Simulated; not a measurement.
**SrHg in the CsCl-type structure**

Level of theory: DFT, PBE, scalar-relativistic, no spin polarisation; plane waves to 420 eV with PAW datasets, 3×6×6 k-mesh, Gaussian smearing of 0.05 eV. The datasets are the program's generated set soft_2.

```
CELL_PARAMETERS angstrom
8.01430 0.00000 0.00000
0.00000 4.00715 0.00000
0.00000 0.00000 4.00715
ATOMIC_POSITIONS crystal
Sr 0.00000 0.00000 0.00000
Hg 0.25000 0.50000 0.50000
Sr 0.50000 0.00000 0.00000
Hg 0.75000 0.50000 0.50000
```

The compound is reported in the structure type of the start.

The cell above (space group Pm-3m at a tolerance of 0.05 Å) comes from a relaxation within its symmetry on a finer mesh. All atoms were then moved at random (spread 0.10 Å) and the cell was relaxed without symmetry.

Q: Does the structure survive?

A: It returns: the energy ends within 0.1 meV/atom of the undisturbed cell and space group Pm-3m is found again (tolerance 0.05 Å). The test covers only distortions that fit this cell.

These numbers lack spin–orbit coupling. The k-mesh is coarse, so small energy differences aren't converged.

Wall-clock times with 4 atoms in the input, where recorded: PBE single point, 2.1 s; PBE cell relaxation, 48 s. They ran on 2 threads of Arm Neoverse V2. This isn't a like-for-like benchmark. The hosts were shared, and the program was a development build.
